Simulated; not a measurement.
# Dielectric response of GaP (110) films, part 2 of 5

Wanted: ε of zincblende GaP (110) by finite fields on slabs, and the band edges against the vacuum where run.

Plane-wave DFT, PBE, built-in PAW (the session's first sound run).

So far, gap on the k-mesh (eV): step 2 (relaxation, 10 atoms, units 5) 0.972.

## Step 3: Single point on the relaxed film, 10 atoms, units 5

The film was relaxed beforehand; a single point on the relaxed positions gives its levels and potential.

input.yaml

```yaml
crystal:
  lattice:
    - [3.85373196, 0.0, 0.0]
    - [0.0, 5.45, 0.0]
    - [0.0, 0.0, 25.7074639149]
  atoms:
    - { symbol: Ga, position: [0.5, 0.5501887073, 0.3635895297] }
    - { symbol: P, position: [0.0, 0.761957409, 0.3393379472] }
    - { symbol: Ga, position: [0.0, -0.0247747348, 0.4210707271] }
    - { symbol: P, position: [0.5, 0.2289459076, 0.4240515642] }
    - { symbol: Ga, position: [0.5, 0.4808343768, 0.4999999998] }
    - { symbol: P, position: [0.0, 0.7365311024, 0.5000000012] }
    - { symbol: Ga, position: [0.0, -0.0247747432, 0.5789292722] }
    - { symbol: P, position: [0.5, 0.2289458975, 0.5759484377] }
    - { symbol: Ga, position: [0.5, 0.5501886883, 0.636410469] }
    - { symbol: P, position: [0.0, 0.761957389, 0.660662052] }
kpoints:
  mp_grid: { grid: [8, 6, 1] }
hamiltonian:
  xc: pbe
scf:
  occupations: { method: fixed }
  convergence: { dr2_threshold: 1.0e-09 }
efield:
  axis: 3
  dipole_correction: true
  ramp_position: 0.97
  ramp_width: 0.06
output:
  eigenvalues: true
  write_potential: true
  write_density: true
  volumetric_format: npy
```

The run is started by

```sh
$ dft run input.yaml --threads 8 --pin off --max-ram 12288MiB --backend cpu --events-out ev --progress --plain --runs-dir out
```

Numbers of over 12 decimals in the logs are rounded to 6 here.

Output:

```text
[...]
Crystal: 10 atoms, lattice volume = 539.930 Å³
Basis set: ecut = 420 eV, 10575 PW (Γ)
Bands: 55, of which v1, the nominal top of the filled ones, is band 45 counted from 1 (44 counted from 0)
Symmetry: 2 space group operations
k-points: 20 of 48 (time reversal used)
[...]
SCF iter   1: F=—  HF=-22695.798584 eV  |F-HF|=—  |Δ(HF+E_count)|=         —  Δρ=1.75e-3  dr2=8.00e-2  ethr=1.77e-3  p=-0.000 e·Å  D=-6.70e-9 V/Å  ΔV_dip=0.00 eV  dr2_dipole=1.16e-13  V_vac-E_F(+/−)=5.18/5.18 eV  ⟨swp⟩=6.2  Hψ=4322  notcnv=0  defer=154
[...]
SCF iter   2: F=—  HF=-22695.788788 eV  |F-HF|=—  |Δ(HF+E_count)|=   9.80e-3  Δρ=1.30e-3  dr2=4.91e-2  ethr=8.89e-5  p=0.000 e·Å  D=3.72e-7 V/Å  ΔV_dip=-0.00 eV  dr2_dipole=3.51e-11  V_vac-E_F(+/−)=5.41/5.41 eV  ⟨swp⟩=4.2  Hψ=2325  notcnv=0  defer=160
density mixer auto → msr1: gapped (density of states about μ 0.08 of a free-electron gas's, 72 screened modes)
SCF iter   3: F=—  HF=-22695.782321 eV  |F-HF|=—  |Δ(HF+E_count)|=   6.47e-3  Δρ=6.14e-4  dr2=2.12e-3  ethr=5.46e-5  p=0.000 e·Å  D=8.70e-7 V/Å  ΔV_dip=-0.00 eV  dr2_dipole=1.83e-10  V_vac-E_F(+/−)=5.28/5.28 eV  ⟨swp⟩=3.2  Hψ=1276  notcnv=0  defer=160
[...]
SCF iter  12: F=-22695.782911 eV  HF=-22695.782911 eV  |F-HF|=7.28e-12  |Δ(HF+E_count)|=  4.77e-10  Δρ=7.22e-8  dr2=4.65e-11  ethr=1.11e-12  p=0.000 e·Å  D=7.77e-8 V/Å  ΔV_dip=-0.00 eV  dr2_dipole=1.50e-12  V_vac-E_F(+/−)=5.26/5.26 eV  ⟨swp⟩=16.1  Hψ=5925  notcnv=0
SCF 1 converged in 12 iterations: F = -22695.782911 eV  dr2 = 4.65e-11
[...]
SCF converged after 12 iterations
Free energy (F): -22695.782911 eV
[...]
Internal energy: -22695.782911 eV  (E = F + TS)
E sigma→0 (E₀):  -22695.782911 eV
Fermi energy:    -0.635770 eV
Dipole field:    D = -0.000001 V/Å  (p = -0.000003 e·Å, saw-weighted, corrected)
Work function:   Φ+ = 5.2569 eV   Φ− = 5.2568 eV
[...]
--- Band table (eV; the first three rows and the last of 20) ---
  k-point 0: bands = [... 41 lower, -1.2160, -1.0969, -0.9804, -0.6358, 1.0551, 1.2034, 1.6036, 1.7606, ... 6 higher]
  k-point 1: bands = [... 41 lower, -1.3472, -1.0923, -1.0801, -0.8847, 1.1003, 1.5016, 1.6075, 1.8390, ... 6 higher]
  k-point 2: bands = [... 41 lower, -1.4377, -1.3972, -1.3871, -1.1347, 0.9676, 1.3318, 1.7501, 1.7794, ... 6 higher]
  k-point 19: bands = [... 41 lower, -2.4253, -2.0901, -1.4048, -1.3025, 0.6132, 1.7278, 1.9489, 2.5858, ... 6 higher]
```

Wall time 10 s (8 threads of Arm Neoverse V2, shared host); peak memory 1.7 GiB; 80 s of CPU time.

Reading the cycles: dr2 is the Hartree energy of the density residual (eV), the measure of convergence; HF is the Harris–Foulkes estimate of the energy, which meets the free energy F at convergence.

This step gave:

| Property | Result |
| --- | --- |
| dipole along the normal | -2.76e-6 e·Å |

Running mean over 1.927 Å of the planar mean; the ramp of the sawtooth is left out. Electron's electrostatic potential energy less the highest filled level against z:

z (Å), electron's electrostatic potential energy less the highest filled level (eV) and a bar from the least value:
```
      3.0       5.26 ##############################
      3.5       5.26 ##############################
      4.0       5.26 ##############################
      4.5       5.26 ##############################
      5.0       5.26 ##############################
      5.5       5.25 ##############################
      6.0       5.23 ##############################
      6.5       5.13 ##############################
      7.0       4.75 ############################
      7.5       3.37 ########################
      8.0       0.83 ################
      8.5      -1.45 #########
      9.0      -2.79 ####
      9.5      -3.35 ###
     10.0      -3.75 #
     10.5      -4.16 
     11.0      -3.85 #
     11.5      -3.44 ##
     12.0      -3.30 ###
     12.5      -3.37 ##
     13.0      -3.42 ##
     13.5      -3.31 ###
     14.0      -3.35 ###
     14.5      -3.65 ##
     15.0      -4.13 
     15.5      -3.96 #
     16.0      -3.50 ##
     16.5      -3.08 ###
     17.0      -2.11 #######
     17.5      -0.23 #############
     18.0       2.41 #####################
     18.5       4.34 ###########################
     19.0       5.03 #############################
     19.5       5.20 ##############################
     20.0       5.24 ##############################
     20.5       5.25 ##############################
     21.0       5.26 ##############################
     21.5       5.26 ##############################
     22.0       5.26 ##############################
     22.5       5.26 ##############################
```

The gap is 0.97 eV, with the valence edge 5.26 eV and the conduction edge 4.28 eV under the upper vacuum level.

## Step 4: Atoms held, 10 atoms, units 5, field 0.05 V/Å

A sawtooth potential applies the field, turning back in the middle of the vacuum. With the dipole correction the typed value is the field outside the slab. The induced dipole is small, so the SCF threshold is tight.

Changes to input.yaml since step 3:

```diff
@@ -22,3 +22,3 @@
   occupations: { method: fixed }
-  convergence: { dr2_threshold: 1.0e-09 }
+  convergence: { dr2_threshold: 1.0e-10 }
 efield:
@@ -28,4 +28,4 @@
   ramp_width: 0.06
+  amplitude: 0.05
 output:
-  eigenvalues: true
   write_potential: true
```

Output:

```text
[...]
Crystal: 10 atoms, lattice volume = 539.930 Å³
Basis set: ecut = 420 eV, 10575 PW (Γ)
Bands: 55, of which v1, the nominal top of the filled ones, is band 45 counted from 1 (44 counted from 0)
Symmetry: 2 space group operations
k-points: 20 of 48 (time reversal used)
[...]
SCF iter   1: F=—  HF=-22697.554757 eV  |F-HF|=—  |Δ(HF+E_count)|=         —  Δρ=2.81e-2  dr2=6.17e0  ethr=3.10e-3  p=0.059 e·Å  D=1.98e-2 V/Å  ΔV_dip=-0.51 eV  dr2_dipole=2.08e-4  V_vac-E_F(+/−)=7.26/6.60 eV  ⟨swp⟩=5.8  Hψ=4204  notcnv=0  defer=145
[...]
SCF iter  14: F=-22695.784302 eV  HF=-22695.784302 eV  |F-HF|=6.55e-11  |Δ(HF+E_count)|=  7.24e-10  Δρ=1.26e-7  dr2=6.97e-11  ethr=1.00e-12  p=0.056 e·Å  D=1.86e-2 V/Å  ΔV_dip=-0.48 eV  dr2_dipole=8.65e-13  V_vac-E_F(+/−)=5.58/4.89 eV  ⟨swp⟩=15.8  Hψ=5545  notcnv=0
SCF 1 converged in 14 iterations: F = -22695.784302 eV  dr2 = 6.97e-11
[...]
SCF converged after 14 iterations
[...]
Free energy (F): -22695.784302 eV
[...]
Internal energy: -22695.784302 eV  (E = F + TS)
E sigma→0 (E₀):  -22695.784302 eV
Fermi energy:    -0.635644 eV
Dipole field:    D = 0.018648 V/Å  (p = 0.055643 e·Å, saw-weighted, corrected)
Work function:   not extracted (applied field tilts the vacuum); planar V_es + V_field profile in the machine report
[...]
--- Band table (eV; the first three rows and the last of 20) ---
  k-point 0: bands = [... 41 lower, -1.2164, -1.0967, -0.9806, -0.6356, 1.0547, 1.2029, 1.6037, 1.7602, ... 6 higher]
  k-point 1: bands = [... 41 lower, -1.3474, -1.0927, -1.0799, -0.8844, 1.0999, 1.5004, 1.6083, 1.8389, ... 6 higher]
  k-point 2: bands = [... 41 lower, -1.4396, -1.3975, -1.3850, -1.1345, 0.9671, 1.3317, 1.7482, 1.7808, ... 6 higher]
  k-point 19: bands = [... 41 lower, -2.4256, -2.0902, -1.4055, -1.3018, 0.6129, 1.7278, 1.9487, 2.5849, ... 6 higher]
```

The job ended after 11 s (8 threads; peak memory 1.7 GiB).

This step gave:

| Quantity | Value |
| --- | --- |
| gap on the k-mesh | 0.9715 eV |
| dipole along the normal | 0.05564 e·Å |

The dipole is 0.0556 e·Å, and the gap on the mesh 0.972 eV.

## Step 5: Single point, 10 atoms, units 5, field -0.05 V/Å

Changes to input.yaml since step 4:

```diff
@@ -28,3 +28,3 @@
   ramp_width: 0.06
-  amplitude: 0.05
+  amplitude: -0.05
 output:
```

Output:

```text
[...]
Crystal: 10 atoms, lattice volume = 539.930 Å³
Basis set: ecut = 420 eV, 10575 PW (Γ)
Bands: 55, of which v1, the nominal top of the filled ones, is band 45 counted from 1 (44 counted from 0)
Symmetry: 2 space group operations
k-points: 20 of 48 (time reversal used)
[...]
k-point 0: bands = [... 41 lower, -1.2164, -1.0967, -0.9806, -0.6356, 1.0547, 1.2029, 1.6037, 1.7602, ... 6 higher]
  k-point 1: bands = [... 41 lower, -1.3474, -1.0927, -1.0799, -0.8844, 1.0999, 1.5004, 1.6083, 1.8389, ... 6 higher]
  k-point 2: bands = [... 41 lower, -1.4396, -1.3975, -1.3850, -1.1345, 0.9671, 1.3317, 1.7482, 1.7808, ... 6 higher]
  k-point 19: bands = [... 41 lower, -2.4256, -2.0902, -1.4055, -1.3018, 0.6129, 1.7278, 1.9487, 2.5849, ... 6 higher]
[key lines of the parts left out:]
SCF converged after 14 iterations
Free energy (F): -22695.784302 eV
Fermi energy:    -0.635644 eV
Dipole field:    D = -0.018648 V/Å  (p = -0.055643 e·Å, saw-weighted, corrected)
```

It took 11 s on 8 threads; peak memory 1.7 GiB.

The dipole is -0.0556 e·Å, and the gap on the mesh 0.972 eV.

## Step 6: Response with the atoms held, 10 atoms, units 5

This step: plane-wave DFT, PBE, built-in PAW; response to a field along the normal, atoms held.

The two fields give this film's response with the atoms held: the electronic part.

This step gave:

* equivalent conductor thickness p/(ε₀AE): 9.588 Å
* distance between the outer atoms: 8.260 Å
* thickness: 9.634 Å
* inner field over outer field: 0.08512
* local ε in the middle: 11.75

Local field over the applied field, running mean. From the potentials at -0.05 and 0.05 V/Å; running mean over 1.927 Å, taken twice. Table of local field over applied field by z:

z (Å), local field over applied field and a bar:
```
      4.0      0.999 ##############################
      4.5      0.997 ##############################
      5.0      0.991 ##############################
      5.5      0.975 #############################
      6.0      0.939 ############################
      6.5      0.866 ##########################
      7.0      0.751 ######################
      7.5      0.599 #################
      8.0      0.432 ############
      8.5      0.281 #######
      9.0      0.169 ###
      9.5      0.104 #
     10.0      0.080 
     10.5      0.079 
     11.0      0.084 
     11.5      0.087 
     12.0      0.086 
     12.5      0.085 
     13.0      0.084 
     13.5      0.086 
     14.0      0.087 
     14.5      0.085 
     15.0      0.080 
     15.5      0.078 
     16.0      0.090 
     16.5      0.137 ##
     17.0      0.228 #####
     17.5      0.365 #########
     18.0      0.530 ###############
     18.5      0.692 ####################
     19.0      0.824 ########################
     19.5      0.914 ###########################
     20.0      0.964 #############################
     20.5      0.986 ##############################
     21.0      0.995 ##############################
     21.5      0.998 ##############################
```

Electrons, planar mean, per unit field. Table of induced electron density by z:

| z (Å) | induced electron density (e/Å³ per V/Å) |
| --- | --- |
| 4.0 | 3.3e-6 |
| 4.5 | 1.1e-5 |
| 5.0 | 3.2e-5 |
| 5.5 | 9.5e-5 |
| 6.0 | 2.6e-4 |
| 6.5 | 6.7e-4 |
| 7.0 | 0.00154 |
| 7.5 | 0.00276 |
| 8.0 | 0.00284 |
| 8.5 | 0.00122 |
| 9.0 | 7.9e-4 |
| 9.5 | 6.3e-4 |
| 10.0 | -4.9e-4 |
| 10.5 | -5.4e-4 |
| 11.0 | -1.0e-4 |
| 11.5 | 6.1e-4 |
| 12.0 | -9.1e-5 |
| 12.5 | -4.3e-4 |
| 13.0 | 1.6e-4 |
| 13.5 | 4.3e-4 |
| 14.0 | -4.7e-4 |
| 14.5 | -2.9e-4 |
| 15.0 | 2.9e-4 |
| 15.5 | 7.0e-4 |
| 16.0 | -1.5e-4 |
| 16.5 | -9.1e-4 |
| 17.0 | -8.0e-4 |
| 17.5 | -0.00219 |
| 18.0 | -0.00307 |
| 18.5 | -0.00205 |
| 19.0 | -9.6e-4 |
| 19.5 | -3.9e-4 |
| 20.0 | -1.5e-4 |
| 20.5 | -5.1e-5 |
| 21.0 | -1.7e-5 |
| 21.5 | -5.4e-6 |

By hand: between -0.05 and 0.05 V/Å the dipole changes by 0.1113 e·Å, a slope of 1.113 e·Å²/V. A perfect conductor of thickness t has p = ε₀AEt, so t = 180.95 × 1.113 / 21.003 = 9.59 Å (e/ε₀ = 180.95 V·Å, A in Å²).

The induced dipole is that of a conductor 9.59 Å thick.

## Step 7: Relaxing in the field, 10 atoms, field 0.05 V/Å

This step: plane-wave DFT, PBE, built-in PAW.

Now the atoms may follow the field. A weak field makes forces of meV/Å to tens of meV/Å, so the force tolerance is set well below the usual one.

Changes to input.yaml since step 5:

```diff
@@ -28,3 +28,6 @@
   ramp_width: 0.06
-  amplitude: -0.05
+  amplitude: 0.05
+relax:
+  f_tol: 0.0006
+  max_steps: 70
 output:
```

Output:

```text
[...]
Crystal: 10 atoms, lattice volume = 539.930 Å³
Basis set: ecut = 420 eV, 10575 PW (Γ), exchange–correlation on 54×80×360 points (8 copies of the dense FFT grid, shifted against one another)
Bands: 55, of which v1, the nominal top of the filled ones, is band 45 counted from 1 (44 counted from 0)
Symmetry: 2 space group operations
k-points: 20 of 48 (time reversal used)
[...]
SCF iter   1: F=—  HF=-22697.554627 eV  |F-HF|=—  |Δ(HF+E_count)|=         —  Δρ=2.81e-2  dr2=6.17e0  ethr=3.10e-3  p=0.059 e·Å  D=1.98e-2 V/Å  ΔV_dip=-0.51 eV  dr2_dipole=2.11e-4  V_vac-E_F(+/−)=7.26/6.60 eV  ⟨swp⟩=5.8  Hψ=4151  notcnv=0  defer=146
[...]
SCF iter  14: F=-22695.784308 eV  HF=-22695.784308 eV  |F-HF|=2.18e-11  |Δ(HF+E_count)|=  7.20e-10  Δρ=1.23e-7  dr2=6.98e-11  ethr=1.00e-12  p=0.056 e·Å  D=1.86e-2 V/Å  ΔV_dip=-0.48 eV  dr2_dipole=9.50e-13  V_vac-E_F(+/−)=5.58/4.89 eV  ⟨swp⟩=8.0  Hψ=6484  notcnv=0
SCF 1 converged in 14 iterations: F = -22695.784308 eV  dr2 = 6.98e-11
[...]
relax step   1: F+E_penalty+E_count = -22695.78430786 eV  Δ(F+E_penalty+E_count) = +0.000e0 eV  max|allowed force component| = 1.216e-2 eV/Å  Δτ_max = 0.0000 Å  (14 SCF iters, accepted)
[...]
SCF iter   8: F=-22695.784329 eV  HF=-22695.784329 eV  |F-HF|=2.55e-11  |Δ(HF+E_count)|=  1.46e-10  Δρ=5.97e-8  dr2=1.32e-11  ethr=1.00e-12  p=0.056 e·Å  D=1.89e-2 V/Å  ΔV_dip=-0.48 eV  dr2_dipole=1.64e-14  V_vac-E_F(+/−)=5.58/4.89 eV  ⟨swp⟩=7.2  Hψ=5878  notcnv=0
SCF 2 converged in 8 iterations: F = -22695.784329 eV  dr2 = 1.32e-11
relax step   2: F+E_penalty+E_count = -22695.78432922 eV  Δ(F+E_penalty+E_count) = -2.136e-5 eV  max|allowed force component| = 3.404e-3 eV/Å  Δτ_max = 0.0007 Å  (8 SCF iters, accepted)
SCF iter   1: F=—  HF=-22695.784445 eV  |F-HF|=—  |Δ(HF+E_count)|=         —  Δρ=3.47e-5  dr2=6.73e-6  ethr=1.77e-7  p=0.056 e·Å  D=1.89e-2 V/Å  ΔV_dip=-0.48 eV  dr2_dipole=1.44e-6  V_vac-E_F(+/−)=5.58/4.89 eV  ⟨swp⟩=2.4  Hψ=1909  notcnv=0  defer=156
[...]
SCF iter   7: F=-22695.784332 eV  HF=-22695.784332 eV  |F-HF|=8.37e-11  |Δ(HF+E_count)|=  1.60e-10  Δρ=1.47e-7  dr2=8.47e-11  ethr=1.00e-12  p=0.057 e·Å  D=1.90e-2 V/Å  ΔV_dip=-0.49 eV  dr2_dipole=5.76e-12  V_vac-E_F(+/−)=5.58/4.90 eV  ⟨swp⟩=7.2  Hψ=6773  notcnv=0
SCF 3 converged in 7 iterations: F = -22695.784332 eV  dr2 = 8.47e-11
relax step   3: F+E_penalty+E_count = -22695.78433207 eV  Δ(F+E_penalty+E_count) = -2.852e-6 eV  max|allowed force component| = 3.266e-4 eV/Å  Δτ_max = 0.0009 Å  (7 SCF iters, accepted)
NSCF: frozen V_eff on 20 k-points
[...]
SCF converged after 7 iterations
[...]
Free energy (F): -22695.784332 eV
[...]
Internal energy: -22695.784332 eV  (E = F + TS)
E sigma→0 (E₀):  -22695.784332 eV
Fermi energy:    -0.635058 eV
Dipole field:    D = 0.018960 V/Å  (p = 0.056573 e·Å, saw-weighted, corrected)
Work function:   not extracted (applied field tilts the vacuum); planar V_es + V_field profile in the machine report
[...]
--- Forces (eV/Å), atoms counted from 1 ---
  atom   1  Ga     0.00000000     0.00010918     0.00007279
  atom   2  P      0.00000000     0.00011517     0.00027940
  atom   3  Ga     0.00000000    -0.00014980    -0.00020188
  atom   4  P      0.00000000     0.00022579     0.00000027
  atom   5  Ga     0.00000000     0.00018846    -0.00016603
  atom   6  P      0.00000000    -0.00013213    -0.00030430
  atom   7  Ga     0.00000000     0.00007204    -0.00007403
  atom   8  P      0.00000000    -0.00032662     0.00006398
  atom   9  Ga     0.00000000    -0.00005627     0.00006823
  atom  10  P      0.00000000    -0.00004593     0.00026312
  max |Σ_I F_I| component: 1.56e-6 eV/Å
--- Band table (eV; the first three rows and the last of 20) ---
  k-point 0: bands = [... 41 lower, -1.2166, -1.0967, -0.9800, -0.6351, 1.0546, 1.2036, 1.6039, 1.7599, ... 6 higher]
  k-point 1: bands = [... 41 lower, -1.3473, -1.0920, -1.0801, -0.8838, 1.1003, 1.5010, 1.6080, 1.8391, ... 6 higher]
  k-point 2: bands = [... 41 lower, -1.4382, -1.3973, -1.3852, -1.1346, 0.9674, 1.3320, 1.7493, 1.7802, ... 6 higher]
  k-point 19: bands = [... 41 lower, -2.4257, -2.0900, -1.4051, -1.3023, 0.6127, 1.7276, 1.9485, 2.5853, ... 6 higher]
--- Relaxed structure (3 steps of the walk, 3 accepted, 0 SCFs on fresh bases) ---
  F+E_penalty+E_count = -22695.78433207 eV   max|allowed force component| = 3.266e-4 eV/Å
  atoms:
    - { symbol: Ga, position: [0.500000, 0.550065, 0.363598] }
    - { symbol: P, position: [0.0, 0.761819, 0.339306] }
    - { symbol: Ga, position: [0.0, -0.024841, 0.421071] }
    - { symbol: P, position: [0.500000, 0.228887, 0.424036] }
    - { symbol: Ga, position: [0.500000, 0.480808, 0.500022] }
    - { symbol: P, position: [0.0, 0.736525, 0.499972] }
    - { symbol: Ga, position: [0.0, -0.024781, 0.578947] }
    - { symbol: P, position: [0.500000, 0.229002, 0.575952] }
    - { symbol: Ga, position: [0.500000, 0.550342, 0.636443] }
    - { symbol: P, position: [0.0, 0.762174, 0.660653] }
```

It took 21 s on 8 threads; peak memory 1.6 GiB; 2.7 min of CPU time.

Hardly anything moved in the relaxation; the energy changed by under 0.2 meV an atom.

Numbers from this step:

```
gap on the k-mesh       : 0.9712 eV
dipole along the normal : 0.05657 e·Å
```

The relaxation took 3 steps and lowered the energy by 2.4e-5 eV; the largest force on the free atoms ends at 3.3e-4 eV/Å.

The dipole is 0.0566 e·Å, and the gap on the mesh 0.971 eV.

## Step 8: Relaxing in the field, 10 atoms, field -0.05 V/Å

The opposite sign, again from the field-free geometry; the difference of the two cancels what relaxes without a field.

Changes to input.yaml since step 7:

```diff
@@ -28,3 +28,3 @@
   ramp_width: 0.06
-  amplitude: 0.05
+  amplitude: -0.05
 relax:
```

Output:

```text
[...]
Crystal: 10 atoms, lattice volume = 539.930 Å³
Basis set: ecut = 420 eV, 10575 PW (Γ), exchange–correlation on 54×80×360 points (8 copies of the dense FFT grid, shifted against one another)
Bands: 55, of which v1, the nominal top of the filled ones, is band 45 counted from 1 (44 counted from 0)
Symmetry: 2 space group operations
k-points: 20 of 48 (time reversal used)
[...]
- { symbol: Ga, position: [0.0, -0.024781, 0.421053] }
    - { symbol: P, position: [0.500000, 0.229002, 0.424048] }
    - { symbol: Ga, position: [0.500000, 0.480808, 0.499978] }
    - { symbol: P, position: [0.0, 0.736525, 0.500028] }
    - { symbol: Ga, position: [0.0, -0.024841, 0.578929] }
    - { symbol: P, position: [0.500000, 0.228887, 0.575964] }
    - { symbol: Ga, position: [0.500000, 0.550065, 0.636402] }
    - { symbol: P, position: [0.0, 0.761819, 0.660694] }
[key lines of the parts left out:]
SCF converged after 7 iterations
Free energy (F): -22695.784332 eV
Fermi energy:    -0.635058 eV
Dipole field:    D = -0.018960 V/Å  (p = -0.056573 e·Å, saw-weighted, corrected)
```

It took 21 s on 8 threads; peak memory 1.6 GiB.

Hardly anything moved in the relaxation; the energy changed by under 0.2 meV an atom.

The relaxation took 3 steps and lowered the energy by 2.4e-5 eV; the largest force on the free atoms ends at 3.3e-4 eV/Å.

The dipole is -0.0566 e·Å, and the gap on the mesh 0.971 eV.

(Part 2 of 5 ends here.)

[Logs are printed without paths, hosts, clocks, repeated set-up lines and the standing remarks that a program may print on its own settings, such as how far it seeks lower states.]

[Hosts, paths, dates, database ids (printed as entryN), source tags and the programs' standing remarks are cut or masked in the printed files.]

[Maps of the electrostatic potential energy from the program leave out the sawtooth potential of an applied field or a dipole correction, so their vacuum need not be flat; planar profiles and work functions include it.]
